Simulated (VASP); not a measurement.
# ZrO₂: self-consistent run

ZrO₂, molecule in box, 3 atoms in the cell. PBE; PAW potentials O, Zr_sv (PBE set).

What the run is for: forces.

## Input

INCAR:
```
SYSTEM = ZrO2
GGA = PE
ISMEAR = 0
SIGMA = 0.03
LWAVE = .False.
LCHARG = .False.
ISIF = 0
PREC = Accurate
LASPH = .True.
LREAL = .False.
ALGO = Normal
EDIFF = 1E-6
NELM = 120
GGA_COMPAT = .False.
ENCUT = 720
EFERMI = MIDGAP
```

KPOINTS:
```
k-points
0
Gamma
  1 1 1
```

POSCAR:
```
ZrO2
1.0
   11.0000000000      0.0000000000      0.0000000000
    0.0000000000     12.0000000000      0.0000000000
    0.0000000000      0.0000000000     11.0000000000
O Zr
2 1
Direct
    0.5765227300      0.5860541700      0.5543863600
    0.4258409100      0.4174458300      0.4517954500
    0.5487045500      0.4415375000      0.5583318200
```

Commands:
```
cat potpaw_PBE.64/O/POTCAR potpaw_PBE.64/Zr_sv/POTCAR > POTCAR
mpirun -np 1 vasp_gam > vasp.out
```

## Result

- Gap on the mesh (eV): 1.807
- Fermi level (eV): -4.188

Levels at the zone centre (eV from the valence top there):

| 1 | 2 | 3 |
|---|---|---|
| -0.884 | 0.000 | 1.807 |

The largest force is 1.344 eV/A.

VASP 6.6.1 took 114 s on 1 core (AMD EPYC 9R45 (Zen 5)), a shared host.
